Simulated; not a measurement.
**Zn8Sb7: a short molecular-dynamics run**

A trajectory of Zn8Sb7, a defect cell with 15 atoms that was not relaxed first: 40 steps of 1.5 fs under a Langevin thermostat at 300 K.

All numbers below are computed with an electronic-structure code (DFT PBE, plane waves, PAW, scalar-relativistic, no spin polarisation).

## 1. The system as given

The cell holds 15 atoms (Sb7Zn8): a = 6.482 Å, b = 7.868 Å, c = 8.227 Å, α = 89.68°, β = 90.44°, γ = 91.31°.

Structure file:

```
CELL_PARAMETERS angstrom
6.48121 -0.07295 -0.02448
-0.09082 7.86757 0.02191
-0.03194 0.02296 8.22686
ATOMIC_POSITIONS crystal
Zn 0.47407 0.09921 0.87291
Zn 0.05205 0.87938 0.35381
Zn 0.95792 0.38900 0.14407
Zn 0.56233 0.60973 0.64253
Zn 0.53970 0.88900 0.14160
Zn 0.96450 0.12665 0.63335
Zn 0.02246 0.60458 0.85934
Zn 0.44954 0.36560 0.39024
Sb 0.37210 0.90766 0.60792
Sb 0.63670 0.40903 0.89469
Sb 0.84096 0.59807 0.40100
Sb 0.85387 0.91167 0.88614
Sb 0.65536 0.10719 0.38431
Sb 0.36604 0.57110 0.09808
Sb 0.15579 0.40140 0.60276
```

## 2. Molecular dynamics

Input file input.yaml:

```yaml
crystal:
  lattice:
    - [6.481212, -0.072949, -0.024476]
    - [-0.090817, 7.86757, 0.021906]
    - [-0.031944, 0.022964, 8.226863]
  atoms:
    - { symbol: Zn, position: [0.474067, 0.099211, 0.872905] }
    - { symbol: Zn, position: [0.052051, 0.879375, 0.353806] }
    - { symbol: Zn, position: [0.957921, 0.389005, 0.144072] }
    - { symbol: Zn, position: [0.562328, 0.609732, 0.642531] }
    - { symbol: Zn, position: [0.539705, 0.888996, 0.141602] }
    - { symbol: Zn, position: [0.964503, 0.126655, 0.633348] }
    - { symbol: Zn, position: [0.022463, 0.604584, 0.859343] }
    - { symbol: Zn, position: [0.449544, 0.365596, 0.390244] }
    - { symbol: Sb, position: [0.372102, 0.907661, 0.607916] }
    - { symbol: Sb, position: [0.636695, 0.409025, 0.894693] }
    - { symbol: Sb, position: [0.840956, 0.598074, 0.400996] }
    - { symbol: Sb, position: [0.853868, 0.911668, 0.886139] }
    - { symbol: Sb, position: [0.655356, 0.107195, 0.384312] }
    - { symbol: Sb, position: [0.366041, 0.571099, 0.098083] }
    - { symbol: Sb, position: [0.155795, 0.401399, 0.602765] }
kpoints:
  mp_grid: { grid: [3, 2, 2] }
magnetization:
  spin_polarized: false
scf:
  occupations: { method: gaussian, width: 0.1 }
hamiltonian:
  pseudopotentials: { kind: paw }
  xc: pbe
basis:
  ecutwfc: 420
md:
  timestep: 1.5
  n_steps: 40
  ensemble: nvt_langevin
  temperature: 300.0
  initial_velocities: maxwell_boltzmann
  seed: 919290
```

The run is started by

```console
dft run input.yaml --threads 2 --pin off --max-ram 2560MiB --backend cpu --events-out ev --progress --plain --runs-dir out
```

The log of the run:

```text
Warning: md: disabling space-group detection — thermal motion breaks the input geometry's symmetry, so no spatial operation reduces the k-mesh or symmetrises the density; time reversal is kept, so that k and −k are solved as one point where they differ and the mesh holds both, and exact exchange and, on two spinor components, a DFT+U term hold to it where the run has them: on two components no moment then forms, and a state that bears one, which a typed moment (crystal.atoms[].spin; refused beside efield: under a hybrid functional) reaches, can lie lower, under hf by electronvolts; crystal.symmetry.detect: false (a key that needs symmetry detection or time reversal refuses this as the deck is read) with time_reversal: false beside it drops time reversal too
Warning: RAYON_NUM_THREADS=2 ignored (pool sized by the plan → 2); use --threads N
Engine: dft, aarch64-unknown-linux-gnu
Pseudopotentials: kind: paw
Pseudopotential: Zn, paw, valence charge 12, recommended cutoff 420 eV (normal), Zn.paw
Pseudopotential: Sb, paw, valence charge 15, recommended cutoff 420 eV (normal), Sb.paw
Functional definition: PBE
  parameter kappa = 0.804
  parameter beta = 0.06672455060314922
  exchange = pbe_x(kappa = kappa, mu = beta*pi^2/3)
  correlation = pbe_c(beta = beta)
Crystal: 15 atoms, lattice volume = 419.435 Å³
Basis set: ecut = 420 eV, 8205 PW (Γ), exchange–correlation on 90×108×120 points (8 copies of the dense FFT grid, shifted against one another)
Bands: 121, of which v1, the nominal top of the filled ones, is band 101 counted from 1 (100 counted from 0)
Symmetry: 1 space group operations
k-points: 8 of 12 (time reversal used)
Non-local potential: Zn, projectors of the file, l = 0: 2, l = 1: 2, l = 2: 3, l = 3: 1
Non-local potential: Sb, projectors of the file, l = 0: 2, l = 1: 2, l = 2: 2, l = 3: 2
PAW form: soft (Blöchl's): semilocal exchange-correlation on the pseudo side does not see the compensation charge
PAW one-centre angular grid: Zn, 590 points (default); XC on 64 Gauss nodes
PAW one-centre angular grid: Sb, 590 points (default); XC on 64 Gauss nodes
Initial density: superposition of atomic densities (neutral atoms: chi_scale 0, normalization atom), corrected by the library's trained network
Initial wavefunctions: pseudopotential atomic-orbital guess
Functional: x = pbe(κ = 0.804, μ = 0.2195149727645171), c = pbe(β = 0.06672455060314922)
SCF iter   1: F=—  HF=-71940.891901 eV  |F-HF|=—  |Δ(HF+E_count)|=         —  Δρ=1.96e-3  dr2=4.66e-2  ethr=1.77e-3  ⟨swp⟩=7.2  Hψ=4191  notcnv=0  defer=21
preconditioner: auto → LDOS  [metal: Δε(μ)=0.034 eV  Ē_g=8.986 eV  σ=0.100 eV  W_gap=0.19  n_scr=92 (ndim 8)  ℏωp=20.8 eV  f_vac=0.041  D(μ)=4.89/eV (n_scr^D=18)  β→1.0]
SCF iter   2: F=—  HF=-71940.885465 eV  |F-HF|=—  |Δ(HF+E_count)|=   6.44e-3  Δρ=1.38e-3  dr2=1.68e-2  ethr=2.32e-5  ⟨swp⟩=2.0  Hψ=1926  notcnv=0  defer=24
SCF iter   3: F=—  HF=-71940.881646 eV  |F-HF|=—  |Δ(HF+E_count)|=   3.82e-3  Δρ=6.24e-4  dr2=2.30e-3  ethr=8.35e-6  ⟨swp⟩=2.0  Hψ=1673  notcnv=0  defer=24
SCF iter   4: F=—  HF=-71940.881207 eV  |F-HF|=—  |Δ(HF+E_count)|=   4.40e-4  Δρ=3.47e-4  dr2=5.05e-4  ethr=1.15e-6  ⟨swp⟩=2.0  Hψ=1640  notcnv=0  defer=24
SCF iter   5: F=—  HF=-71940.881054 eV  |F-HF|=—  |Δ(HF+E_count)|=   1.52e-4  Δρ=8.72e-5  dr2=8.74e-5  ethr=2.51e-7  ⟨swp⟩=2.0  Hψ=1359  notcnv=0  defer=24
SCF iter   6: F=—  HF=-71940.881057 eV  |F-HF|=—  |Δ(HF+E_count)|=   2.53e-6  Δρ=4.03e-5  dr2=1.87e-5  ethr=4.35e-8  ⟨swp⟩=2.0  Hψ=1456  notcnv=0  defer=24
SCF iter   7: F=—  HF=-71940.881053 eV  |F-HF|=—  |Δ(HF+E_count)|=   3.67e-6  Δρ=1.54e-5  dr2=2.40e-6  ethr=9.31e-9  ⟨swp⟩=2.0  Hψ=1337  notcnv=0  defer=24
SCF iter   8: F=—  HF=-71940.881060 eV  |F-HF|=—  |Δ(HF+E_count)|=   6.59e-6  Δρ=1.04e-5  dr2=3.42e-7  ethr=1.20e-9  ⟨swp⟩=2.0  Hψ=1347  notcnv=0  defer=24
SCF iter   9: F=—  HF=-71940.881060 eV  |F-HF|=—  |Δ(HF+E_count)|=   3.10e-8  Δρ=3.91e-6  dr2=6.63e-8  ethr=1.70e-10  ⟨swp⟩=2.0  Hψ=1367  notcnv=0  defer=24
SCF iter  10: F=-71940.881060 eV  HF=-71940.881060 eV  |F-HF|=4.92e-9  |Δ(HF+E_count)|=   4.61e-9  Δρ=1.22e-6  dr2=8.63e-9  ethr=7.46e-12  ⟨swp⟩=4.4  Hψ=3175  notcnv=0
SCF 1 converged in 10 iterations: F = -71940.881060 eV  dr2 = 8.63e-9
md step     0: t =     0.00 fs  T =   280.0 K  F+E_penalty+E_count = -71940.88105977 eV  E_kin = 0.542892 eV  (10 SCF iters)
Initial density: handed on by an earlier stage of this run
Initial wavefunctions: those handed on with the density
iter 1 solved again at ethr=1.60e-7 eV; its pass at ethr=3.10e-3 eV (dr2=3.22e-4 eV) is discarded
SCF iter   1: F=—  HF=-71940.883424 eV  |F-HF|=—  |Δ(HF+E_count)|=         —  Δρ=2.71e-4  dr2=3.00e-4  ethr=1.60e-7  ⟨swp⟩=2.4  Hψ=4793  notcnv=0
preconditioner: auto → LDOS  [metal: Δε(μ)=0.033 eV  Ē_g=8.986 eV  σ=0.100 eV  W_gap=0.18  n_scr=92 (ndim 8)  ℏωp=20.8 eV  f_vac=0.039  D(μ)=5.13/eV (n_scr^D=26)  β→1.0]
SCF iter   2: F=—  HF=-71940.883396 eV  |F-HF|=—  |Δ(HF+E_count)|=   2.77e-5  Δρ=1.69e-4  dr2=1.32e-4  ethr=1.49e-7  ⟨swp⟩=2.2  Hψ=1641  notcnv=0
SCF iter   3: F=—  HF=-71940.883357 eV  |F-HF|=—  |Δ(HF+E_count)|=   3.94e-5  Δρ=7.94e-5  dr2=2.63e-5  ethr=6.58e-8  ⟨swp⟩=2.0  Hψ=1766  notcnv=0
SCF iter   4: F=—  HF=-71940.883351 eV  |F-HF|=—  |Δ(HF+E_count)|=   6.33e-6  Δρ=2.08e-5  dr2=3.16e-6  ethr=1.31e-8  ⟨swp⟩=2.0  Hψ=1449  notcnv=0
SCF iter   5: F=—  HF=-71940.883362 eV  |F-HF|=—  |Δ(HF+E_count)|=   1.19e-5  Δρ=7.35e-6  dr2=6.53e-7  ethr=1.57e-9  ⟨swp⟩=2.0  Hψ=1765  notcnv=0
SCF iter   6: F=—  HF=-71940.883362 eV  |F-HF|=—  |Δ(HF+E_count)|=   5.85e-8  Δρ=3.42e-6  dr2=1.53e-7  ethr=3.25e-10  ⟨swp⟩=2.0  Hψ=1771  notcnv=0
SCF iter   7: F=—  HF=-71940.883362 eV  |F-HF|=—  |Δ(HF+E_count)|=   1.25e-8  Δρ=1.90e-6  dr2=1.71e-8  ethr=7.61e-11  ⟨swp⟩=2.0  Hψ=1438  notcnv=0
SCF iter   8: F=-71940.883362 eV  HF=-71940.883362 eV  |F-HF|=4.98e-9  |Δ(HF+E_count)|=   1.48e-9  Δρ=1.09e-6  dr2=4.78e-9  ethr=7.46e-12  ⟨swp⟩=4.0  Hψ=3140  notcnv=0
SCF 2 converged in 8 iterations: F = -71940.883362 eV  dr2 = 4.78e-9
md step     1: t =     1.50 fs  T =   293.5 K  F+E_penalty+E_count = -71940.88336232 eV  E_kin = 0.569054 eV  (8 SCF iters)
iter 1 solved again at ethr=1.72e-7 eV; its pass at ethr=3.10e-3 eV (dr2=3.46e-4 eV) is discarded
SCF iter   1: F=—  HF=-71940.887635 eV  |F-HF|=—  |Δ(HF+E_count)|=         —  Δρ=2.76e-4  dr2=3.20e-4  ethr=1.72e-7  ⟨swp⟩=2.0  Hψ=4763  notcnv=0
preconditioner: auto → LDOS  [metal: Δε(μ)=0.040 eV  Ē_g=8.985 eV  σ=0.100 eV  W_gap=0.22  n_scr=92 (ndim 8)  ℏωp=20.8 eV  f_vac=0.039  D(μ)=5.04/eV (n_scr^D=22)  β→1.0]
SCF iter   2: F=—  HF=-71940.887611 eV  |F-HF|=—  |Δ(HF+E_count)|=   2.38e-5  Δρ=1.72e-4  dr2=1.41e-4  ethr=1.59e-7  ⟨swp⟩=2.0  Hψ=1735  notcnv=0
SCF iter   3: F=—  HF=-71940.887572 eV  |F-HF|=—  |Δ(HF+E_count)|=   3.95e-5  Δρ=7.92e-5  dr2=2.77e-5  ethr=7.04e-8  ⟨swp⟩=2.0  Hψ=1774  notcnv=0
SCF iter   4: F=—  HF=-71940.887555 eV  |F-HF|=—  |Δ(HF+E_count)|=   1.66e-5  Δρ=2.19e-5  dr2=3.33e-6  ethr=1.38e-8  ⟨swp⟩=2.0  Hψ=1440  notcnv=0
SCF iter   5: F=—  HF=-71940.887565 eV  |F-HF|=—  |Δ(HF+E_count)|=   1.01e-5  Δρ=7.62e-6  dr2=7.07e-7  ethr=1.65e-9  ⟨swp⟩=2.1  Hψ=1774  notcnv=0
SCF iter   6: F=—  HF=-71940.887565 eV  |F-HF|=—  |Δ(HF+E_count)|=   7.10e-8  Δρ=3.49e-6  dr2=1.57e-7  ethr=3.52e-10  ⟨swp⟩=2.0  Hψ=1771  notcnv=0
SCF iter   7: F=—  HF=-71940.887565 eV  |F-HF|=—  |Δ(HF+E_count)|=   1.14e-8  Δρ=1.94e-6  dr2=1.81e-8  ethr=7.80e-11  ⟨swp⟩=2.0  Hψ=1437  notcnv=0
SCF iter   8: F=-71940.887565 eV  HF=-71940.887565 eV  |F-HF|=4.98e-9  |Δ(HF+E_count)|=   1.66e-9  Δρ=1.10e-6  dr2=4.86e-9  ethr=7.46e-12  ⟨swp⟩=4.4  Hψ=3143  notcnv=0
SCF 3 converged in 8 iterations: F = -71940.887565 eV  dr2 = 4.86e-9
md step     2: t =     3.00 fs  T =   301.0 K  F+E_penalty+E_count = -71940.88756505 eV  E_kin = 0.583633 eV  (8 SCF iters)
[... from here on, the SCF cycles and remarks between the steps are left out ...]
md step     3: t =     4.50 fs  T =   309.8 K  F+E_penalty+E_count = -71940.89441802 eV  E_kin = 0.600624 eV  (8 SCF iters)
md step     4: t =     6.00 fs  T =   310.1 K  F+E_penalty+E_count = -71940.90341885 eV  E_kin = 0.601328 eV  (8 SCF iters)
md step     5: t =     7.50 fs  T =   339.3 K  F+E_penalty+E_count = -71940.91294284 eV  E_kin = 0.657936 eV  (5 SCF iters)
md step     6: t =     9.00 fs  T =   333.9 K  F+E_penalty+E_count = -71940.92282701 eV  E_kin = 0.647404 eV  (5 SCF iters)
md step     7: t =    10.50 fs  T =   350.4 K  F+E_penalty+E_count = -71940.93418290 eV  E_kin = 0.679352 eV  (5 SCF iters)
md step     8: t =    12.00 fs  T =   351.7 K  F+E_penalty+E_count = -71940.94877619 eV  E_kin = 0.681899 eV  (5 SCF iters)
md step     9: t =    13.50 fs  T =   363.6 K  F+E_penalty+E_count = -71940.96645254 eV  E_kin = 0.704928 eV  (4 SCF iters)
md step    10: t =    15.00 fs  T =   346.4 K  F+E_penalty+E_count = -71940.98447195 eV  E_kin = 0.671702 eV  (7 SCF iters)
md step    11: t =    16.50 fs  T =   354.1 K  F+E_penalty+E_count = -71941.00138735 eV  E_kin = 0.686549 eV  (5 SCF iters)
md step    12: t =    18.00 fs  T =   387.1 K  F+E_penalty+E_count = -71941.01939232 eV  E_kin = 0.750465 eV  (5 SCF iters)
md step    13: t =    19.50 fs  T =   399.5 K  F+E_penalty+E_count = -71941.03819840 eV  E_kin = 0.774652 eV  (4 SCF iters)
md step    14: t =    21.00 fs  T =   407.7 K  F+E_penalty+E_count = -71941.05661001 eV  E_kin = 0.790514 eV  (4 SCF iters)
md step    15: t =    22.50 fs  T =   373.3 K  F+E_penalty+E_count = -71941.07415808 eV  E_kin = 0.723814 eV  (4 SCF iters)
md step    16: t =    24.00 fs  T =   384.1 K  F+E_penalty+E_count = -71941.09145455 eV  E_kin = 0.744793 eV  (4 SCF iters)
md step    17: t =    25.50 fs  T =   423.9 K  F+E_penalty+E_count = -71941.10919802 eV  E_kin = 0.821835 eV  (5 SCF iters)
md step    18: t =    27.00 fs  T =   438.7 K  F+E_penalty+E_count = -71941.12649636 eV  E_kin = 0.850621 eV  (4 SCF iters)
md step    19: t =    28.50 fs  T =   414.4 K  F+E_penalty+E_count = -71941.14363049 eV  E_kin = 0.803530 eV  (5 SCF iters)
md step    20: t =    30.00 fs  T =   403.9 K  F+E_penalty+E_count = -71941.15928682 eV  E_kin = 0.783084 eV  (7 SCF iters)
md step    21: t =    31.50 fs  T =   390.5 K  F+E_penalty+E_count = -71941.17190494 eV  E_kin = 0.757191 eV  (4 SCF iters)
md step    22: t =    33.00 fs  T =   391.4 K  F+E_penalty+E_count = -71941.18228842 eV  E_kin = 0.758896 eV  (4 SCF iters)
md step    23: t =    34.50 fs  T =   410.9 K  F+E_penalty+E_count = -71941.19230969 eV  E_kin = 0.796683 eV  (4 SCF iters)
md step    24: t =    36.00 fs  T =   436.3 K  F+E_penalty+E_count = -71941.20149759 eV  E_kin = 0.845885 eV  (4 SCF iters)
md step    25: t =    37.50 fs  T =   421.0 K  F+E_penalty+E_count = -71941.20831689 eV  E_kin = 0.816292 eV  (4 SCF iters)
md step    26: t =    39.00 fs  T =   419.9 K  F+E_penalty+E_count = -71941.21440484 eV  E_kin = 0.814192 eV  (4 SCF iters)
md step    27: t =    40.50 fs  T =   420.0 K  F+E_penalty+E_count = -71941.22131261 eV  E_kin = 0.814421 eV  (4 SCF iters)
md step    28: t =    42.00 fs  T =   414.7 K  F+E_penalty+E_count = -71941.22845835 eV  E_kin = 0.803980 eV  (4 SCF iters)
md step    29: t =    43.50 fs  T =   406.4 K  F+E_penalty+E_count = -71941.23486175 eV  E_kin = 0.788037 eV  (5 SCF iters)
md step    30: t =    45.00 fs  T =   412.9 K  F+E_penalty+E_count = -71941.24098636 eV  E_kin = 0.800492 eV  (6 SCF iters)
md step    31: t =    46.50 fs  T =   396.6 K  F+E_penalty+E_count = -71941.24781338 eV  E_kin = 0.768899 eV  (5 SCF iters)
md step    32: t =    48.00 fs  T =   393.7 K  F+E_penalty+E_count = -71941.25475599 eV  E_kin = 0.763366 eV  (4 SCF iters)
md step    33: t =    49.50 fs  T =   406.2 K  F+E_penalty+E_count = -71941.26131721 eV  E_kin = 0.787636 eV  (4 SCF iters)
md step    34: t =    51.00 fs  T =   402.7 K  F+E_penalty+E_count = -71941.26694027 eV  E_kin = 0.780846 eV  (4 SCF iters)
md step    35: t =    52.50 fs  T =   384.7 K  F+E_penalty+E_count = -71941.27093625 eV  E_kin = 0.745831 eV  (5 SCF iters)
md step    36: t =    54.00 fs  T =   374.1 K  F+E_penalty+E_count = -71941.27334586 eV  E_kin = 0.725366 eV  (4 SCF iters)
md step    37: t =    55.50 fs  T =   363.8 K  F+E_penalty+E_count = -71941.27498514 eV  E_kin = 0.705302 eV  (4 SCF iters)
md step    38: t =    57.00 fs  T =   359.5 K  F+E_penalty+E_count = -71941.27715998 eV  E_kin = 0.697052 eV  (4 SCF iters)
md step    39: t =    58.50 fs  T =   358.1 K  F+E_penalty+E_count = -71941.27927870 eV  E_kin = 0.694260 eV  (4 SCF iters)
iter 1 solved again at ethr=1.01e-7 eV; its pass at ethr=3.10e-3 eV (dr2=2.03e-4 eV) is discarded
SCF iter   1: F=—  HF=-71941.280740 eV  |F-HF|=—  |Δ(HF+E_count)|=         —  Δρ=2.88e-4  dr2=1.97e-4  ethr=1.01e-7  ⟨swp⟩=2.2  Hψ=4993  notcnv=0
preconditioner: auto → LDOS  [insulator: Δε(μ)=0.187 eV  Ē_g=8.995 eV  σ=0.100 eV  W_gap=0.81  n_scr=92 (ndim 8)  ℏωp=20.8 eV  f_vac=0.036  D(μ)=2.42/eV (n_scr^D=6)  ε∞_Penn≈6.3  β→1.0]
SCF iter   2: F=—  HF=-71941.280734 eV  |F-HF|=—  |Δ(HF+E_count)|=   6.63e-6  Δρ=1.35e-4  dr2=9.12e-5  ethr=9.81e-8  ⟨swp⟩=2.0  Hψ=1764  notcnv=0
SCF iter   3: F=—  HF=-71941.280711 eV  |F-HF|=—  |Δ(HF+E_count)|=   2.24e-5  Δρ=8.00e-5  dr2=2.18e-5  ethr=4.54e-8  ⟨swp⟩=2.0  Hψ=1740  notcnv=0
SCF iter   4: F=—  HF=-71941.280708 eV  |F-HF|=—  |Δ(HF+E_count)|=   3.58e-6  Δρ=1.34e-5  dr2=1.22e-6  ethr=1.08e-8  ⟨swp⟩=2.0  Hψ=1454  notcnv=0
SCF iter   5: F=—  HF=-71941.280715 eV  |F-HF|=—  |Δ(HF+E_count)|=   7.75e-6  Δρ=3.31e-6  dr2=6.22e-8  ethr=6.05e-10  ⟨swp⟩=2.0  Hψ=1700  notcnv=0
SCF iter   6: F=-71941.280715 eV  HF=-71941.280715 eV  |F-HF|=1.11e-9  |Δ(HF+E_count)|=   1.32e-8  Δρ=1.51e-6  dr2=1.15e-8  ethr=7.46e-12  ⟨swp⟩=4.6  Hψ=3152  notcnv=0
SCF 41 converged in 6 iterations: F = -71941.280715 eV  dr2 = 1.15e-8
md step    40: t =    60.00 fs  T =   362.3 K  F+E_penalty+E_count = -71941.28071544 eV  E_kin = 0.702442 eV  (6 SCF iters)
SCF converged after 6 iterations
Free energy (F): -71941.280715 eV
Harris-Foulkes:  -71941.280715 eV  (|F-HF|=1.11e-9)
Internal energy: -71941.268625 eV  (E = F + TS)
E sigma→0 (E₀):  -71941.274670 eV
Entropy (-TS):   -0.012091 eV (-0.806 meV/atom)
Fermi energy:    7.322701 eV
--- Per-component energies (eV) ---
  E_band       = -1367.038021
  E_kinetic    = 2483.888343
  E_local      = -27731.266757  (includes V_loc(G=0)·N_el)
  E_nonlocal   = 7439.429158
  E_hartree    = 12073.318708
  E_xc         = -2056.379336
  E_vxc        = -1074.954333  (∫ρ·V_xc dr)
  E_paw        = -46646.089301  (= ΣΔE_a)
  E_vpaw       = -6630.770728  (= ΣTr[D̂ρ^β])
  E_aug_tail   = -0.002907  (compensation charges beyond the density's cutoff)
  E_ewald      = -17504.166534
  E_smearing   = -0.012091  (= −TS)
  E_closure    = 0.000000  (closes the sum)
  Σ components = -71941.280715   (vs F -71941.280715, Δ=0.00e0)
--- Forces (eV/Å), atoms counted from 1 ---
  atom   1  Zn     0.03989665    -0.53654643    -0.14220082
  atom   2  Zn    -0.06372986    -0.10330040     0.14784388
  atom   3  Zn    -0.22284176    -0.03201219    -0.36269418
  atom   4  Zn    -0.01829217     0.06349420     0.15456122
  atom   5  Zn     0.00148965     0.06991919    -0.13826126
  atom   6  Zn     0.14004832     0.16396589    -0.56097375
  atom   7  Zn    -0.34991372     0.76165519     0.63240739
  atom   8  Zn     0.54239620    -0.06040236    -0.43988864
  atom   9  Sb    -0.36667312     0.30773427    -0.10632375
  atom  10  Sb     0.10611960     0.20666970     0.08150068
  atom  11  Sb     0.15740823     0.44849413    -0.04164261
  atom  12  Sb     0.18007273    -0.52962233     0.85033136
  atom  13  Sb     0.21054734    -0.21391001     0.12356181
  atom  14  Sb     0.10986586     0.17160440     0.08157627
  atom  15  Sb    -0.46641499    -0.71775903    -0.27979127
  max |Σ_I F_I| component: 2.10e-5 eV/Å
--- MD trajectory: 40 steps, t = 0.0 → 60.0 fs ---
  final state: T = 362.3 K   F+E_penalty+E_count = -71941.28071544 eV   E_kin = 0.702442 eV
```

Wall time 19 min (2 threads of Arm Neoverse N1, shared host); peak memory 1.3 GiB.

## 3. The trajectory

The trajectory, every 2 steps (energies from step 0); msd is the mean square displacement from the start, the centre of mass held:

| time (fs) | T (K) | potential energy change (meV/atom) | msd Zn (Å²) | msd Sb (Å²) |
| --- | --- | --- | --- | --- |
| 0.0 | 280 | 0.0 | 0.000 | 0.000 |
| 3.0 | 301 | -0.4 | 0.000 | 0.000 |
| 6.0 | 310 | -1.5 | 0.000 | 0.000 |
| 9.0 | 334 | -2.8 | 0.001 | 0.001 |
| 12.0 | 352 | -4.5 | 0.002 | 0.001 |
| 15.0 | 346 | -6.9 | 0.002 | 0.001 |
| 18.0 | 387 | -9.2 | 0.003 | 0.002 |
| 21.0 | 408 | -11.7 | 0.005 | 0.003 |
| 24.0 | 384 | -14.0 | 0.006 | 0.004 |
| 27.0 | 439 | -16.4 | 0.007 | 0.005 |
| 30.0 | 404 | -18.5 | 0.009 | 0.007 |
| 33.0 | 391 | -20.1 | 0.011 | 0.008 |
| 36.0 | 436 | -21.4 | 0.013 | 0.010 |
| 39.0 | 420 | -22.2 | 0.016 | 0.011 |
| 42.0 | 415 | -23.2 | 0.019 | 0.013 |
| 45.0 | 413 | -24.0 | 0.021 | 0.015 |
| 48.0 | 394 | -24.9 | 0.024 | 0.016 |
| 51.0 | 403 | -25.7 | 0.027 | 0.018 |
| 54.0 | 374 | -26.2 | 0.030 | 0.020 |
| 57.0 | 360 | -26.4 | 0.033 | 0.022 |
| 60.0 | 362 | -26.6 | 0.036 | 0.023 |

time (fs), T (K) and a bar:
```
      0.0        280 
      3.0        301 ####
      4.5        310 ######
      7.5        339 ###########
     10.5        350 ##############
     13.5        364 ################
     15.0        346 #############
     18.0        387 #####################
     21.0        408 #########################
     24.0        384 ####################
     25.5        424 ############################
     28.5        414 ##########################
     31.5        391 #####################
     34.5        411 #########################
     36.0        436 ##############################
     39.0        420 ###########################
     42.0        415 ##########################
     45.0        413 ##########################
     46.5        397 ######################
     49.5        406 ########################
     52.5        385 ####################
     55.5        364 ################
     57.0        360 ###############
     60.0        362 ################
```

Pair distribution over the second half of the run:

| r (Å) | g Zn–Zn | g Zn–Sb | g Sb–Sb |
| --- | --- | --- | --- |
| 0.68 | 0.00 | 0.00 | 0.00 |
| 0.84 | 0.00 | 0.00 | 0.00 |
| 1.00 | 0.00 | 0.00 | 0.00 |
| 1.16 | 0.00 | 0.00 | 0.00 |
| 1.32 | 0.00 | 0.00 | 0.00 |
| 1.48 | 0.00 | 0.00 | 0.00 |
| 1.64 | 0.00 | 0.00 | 0.00 |
| 1.80 | 0.00 | 0.00 | 0.00 |
| 1.96 | 0.00 | 0.00 | 0.00 |
| 2.12 | 0.00 | 0.00 | 0.00 |
| 2.28 | 0.00 | 0.00 | 0.00 |
| 2.44 | 0.00 | 0.34 | 0.00 |
| 2.60 | 0.00 | 4.29 | 0.00 |
| 2.76 | 0.92 | 3.56 | 0.67 |
| 2.92 | 1.88 | 2.28 | 2.72 |
| 3.08 | 0.71 | 2.30 | 0.16 |

First peaks of g(r) (not always the tallest), and, where a minimum follows, the mean number of second-named atoms round a first-named one up to the next minimum:

| pair | peak (Å) | height | minimum (Å) | neighbours |
| --- | --- | --- | --- | --- |
| Zn–Zn | 2.84 | 2.3 | - | - |
| Zn–Sb | 2.68 | 5.2 | - | - |

(Part 1 of 2 ends here.)
